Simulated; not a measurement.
Theory: DFT PBE, scalar-relativistic, plane waves, PAW. All cells share a 420 eV cutoff and Γ-centred k meshes spaced about 0.3 Å⁻¹ or finer (0.25 for metals, 2π included). These runs have no spin polarisation.

Temperature and zero-point effects are left out.

Compare these two cells of Be2RuS4, each relaxed at this level.

A. Space group R-3m (No. 166), trigonal, a = 3.473 Å, c = 38.986 Å. Be is surrounded by 4 S at 2.09–2.20 Å and 3 Be at 2.56 Å; Ru is surrounded by 6 S at 2.37 Å; S on its first site is surrounded by 4 Be at 2.09–2.20 Å; around S on its second site lie 3 Ru at 2.37 Å.

B. Space group R-3m (No. 166), trigonal, a = 6.572 Å, c = 8.949 Å. Around Be lie 1 S at 1.99 Å, 3 S at 2.14 Å and 1 Ru at 2.48 Å; around Ru lie 6 S at 2.41 Å and 2 Be at 2.48 Å; around S on a site of symmetry 2/m lie 2 Be at 2.14 Å and 2 Ru at 2.41 Å; S on a site of symmetry -3m is surrounded by 2 Be at 1.99 Å.

Task: Which form is favoured at zero pressure, and by what margin per atom?

Result: A is lower, by 0.47 eV/atom. A has space group R-3m (No. 166), 19.4 Å³/atom and no gap on its mesh; B has space group R-3m (No. 166), 15.9 Å³/atom and no gap. Both come from trial cells of a structure search.

Weakly bound directions are ill-defined at this level, which has no dispersion term (R-3m at 19.4 Å³/atom), and this can change margins and order among such cells. With atoms moved at random, A came back. B had no clear such test and can be a saddle point.

Time and hardware: of two of the runs behind this (PBE cell relaxation; inputs of 7 atoms), the shorter took 13 s of wall time and the longer 88 s, on one thread of AMD EPYC 9R45 (Zen 5). Launch command: `dft run input.yaml --threads 1 --pin off --max-ram 2560MiB --backend cpu --events-out ev --progress --plain --runs-dir out`. The hosts were shared with other jobs. The program was a development build.
